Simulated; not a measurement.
The elements of this relaxed trial crystal are hidden behind letters.

```
lattice vectors (Å)
   3.9158    0.0000    0.0000
  -1.9579    3.3912    0.0000
   0.0000    0.0000   19.2194
fractional positions
X 0.0000 0.0000 0.0051
X 0.0000 0.0000 0.5051
X 0.3333 0.6667 0.1667
X 0.6667 0.3333 0.6667
X 0.6667 0.3333 0.3285
X 0.3333 0.6667 0.8285
Z 0.6667 0.3333 0.4574
Z 0.3333 0.6667 0.9574
Q 0.0000 0.0000 0.1277
Q 0.0000 0.0000 0.6277
Q 0.3333 0.6667 0.2896
Q 0.6667 0.3333 0.7896
```

These are results of DFT PBE, scalar-relativistic, plane waves, PAW, not measurements. The final run on the 12-atom cell used 420 eV, a Γ-centred 12×12×2 mesh, 0.02 eV smearing and no spin polarisation.

```
Space group                                 : P6_3mc (No. 186)
Conventional cell                           : a = 3.916 Å, c = 19.219 Å
Volume per atom                             : 21.27 Å³
Density                                     : 4.41 g/cm³
Energy over the elements                    : −0.774 eV/atom
Gap on the 12×12×2 mesh of the 12-atom cell : 1.45 eV
```

Energies are uncorrected and count from the elements' standard states at the same level.

**Question.** X is a d-block element of period 4, Z is a p-block element of period 4 and Q is a p-block element of period 3. Which elements are they?

**Answer.** X = Zn, Z = Se, Q = S, so the formula is Zn3SeS2. Density times volume gives a mean mass of 4.41 × 21.27/1.6605 = 56.5 u per atom, and this set has 56.5 u. Around Zn on its first site lie 1 S at 2.36 Å and 3 Se at 2.44 Å; Se is surrounded by 4 Zn at 2.44–2.48 Å; S on its first site has 4 Zn at 2.36–2.38 Å; 3 more sites not described. Other sets within the hints have nearly the same mass, so mass alone doesn't settle it; this one was computed.

Kohn–Sham gaps at this level usually fall short of measured ones. Symmetry constrained the relaxation, so the result can be a saddle point.

Wall times with 12 atoms in the input, where recorded: PBE single point, 13 s; PBE cell relaxation (2 runs), 82 s to 3.7 min each. They ran on one thread of Arm Neoverse V2. Launch command: `dft run input.yaml --threads 1 --pin off --max-ram 2560MiB --backend cpu --events-out ev --progress --plain --runs-dir out`. The times give a sense of scale, and aren't a controlled comparison. The hosts were shared, and the program was a development build.
